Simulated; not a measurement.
# 5 guesses for TbCl and where they end

Method: DFT PBE, scalar-relativistic, plane waves, PAW, and for the lanthanide a 4f-in-core norm-conserving potential. Settings: cutoff 690 eV, Γ-centred meshes spaced at most about 0.3 Å⁻¹, and about 0.25 Å⁻¹ or finer for metals (2π included), Gaussian smearing. No spin polarisation in the final relaxations.

Each guess was relaxed in cell and atoms at zero pressure, within the symmetry of its start. Temperature and zero-point effects are left out. Coordination counts Cl atoms around Tb (those within 1.25 times the shortest such distance or 1.15 times the sum of covalent radii, 1.27 where that leaves under three).

```csv
guess,made from,start group,V start (Å³/atom),end group,V end (Å³/atom),coordination at the end,gap on mesh (eV),E over the lowest end (meV/atom)
1,ErN type,Fm-3m,22.5,Fm-3m (rock salt),21.9,Tb 6,0,111
2,AlSb type,F-43m,34.5,?,?,?,?,?
3,DyPd type,Pm-3m,28.6,Pm-3m (caesium chloride),21.3,Tb 8,0,232
4,random cell,P4/mmm,30.3,P4/mmm,33.6,Tb 2,0,138
5,random cell,P6/mmm,33.9,P6/mmm,31.5,Tb 2,0,0
```

Guess 2 as it starts:

```cif
data_structure
_symmetry_space_group_name_H-M 'F-43m'
_symmetry_Int_Tables_number 216
_cell_length_a 6.5093
_cell_length_b 6.5093
_cell_length_c 6.5093
_cell_angle_alpha 90.000
_cell_angle_beta 90.000
_cell_angle_gamma 90.000
_cell_volume 275.81
loop_
_atom_site_label
_atom_site_type_symbol
_atom_site_symmetry_multiplicity
_atom_site_Wyckoff_symbol
_atom_site_fract_x
_atom_site_fract_y
_atom_site_fract_z
_atom_site_occupancy
Tb1 Tb 4 d 0.25000 0.25000 0.75000 1
Cl1 Cl 4 a 0.00000 0.00000 0.00000 1
```

Problem. Predict the end of this guess and its energy over the lowest end.

Solution. It ends in the zinc blende type, space group F-43m (No. 216), with a = 6.240 Å, 30.4 Å³/atom and no gap. It lies 264 meV/atom over the lowest end, above guess 3 and so the highest of the set. Counting Cl atoms around Tb, this end has Tb 4 and the lowest (guess 5) has Tb 2.

```cif
data_structure
_symmetry_space_group_name_H-M 'F-43m'
_symmetry_Int_Tables_number 216
_cell_length_a 6.2399
_cell_length_b 6.2399
_cell_length_c 6.2399
_cell_angle_alpha 90.000
_cell_angle_beta 90.000
_cell_angle_gamma 90.000
_cell_volume 242.96
loop_
_atom_site_label
_atom_site_type_symbol
_atom_site_symmetry_multiplicity
_atom_site_Wyckoff_symbol
_atom_site_fract_x
_atom_site_fract_y
_atom_site_fract_z
_atom_site_occupancy
Tb1 Tb 4 c 0.25000 0.25000 0.25000 1
Cl1 Cl 4 a 0.00000 0.00000 0.00000 1
```

Formation energies are uncorrected and refer to the elements' standard structures at the same level (Cl₂ as a molecule).

Problem. Is the lowest end bound against the elements?

Solution. Yes: its formation energy is −1.17 eV/atom. A negative formation energy is needed for stability but isn't enough: competing phases decide.

Cells relaxed within their symmetry can be saddle points. A lower structure may well exist outside this small set. Some candidate types were left out of the draw beforehand, so a known form may be missing.

The lanthanide is trivalent by construction, without f bands, f moments or other valences. The reference runs of the other elements, and any phases without the lanthanide, used 420 eV, which shifts energies against them by under 10 meV/atom. The lanthanide's reference is the lowest of its hcp, dhcp and fcc cells.

Timing: 5 of the runs behind this (PBE cell relaxation; inputs of 2 atoms) needed 62 s to 4.3 min of wall time each (median 3 min), on one thread of Intel Xeon at 2.5 GHz (Skylake/Cascade Lake). Launch command: `dft run input.yaml --threads 1 --pin off --max-ram 2560MiB --backend cpu --events-out ev --progress --plain --runs-dir out`. The hosts were shared, and the program was a development build.
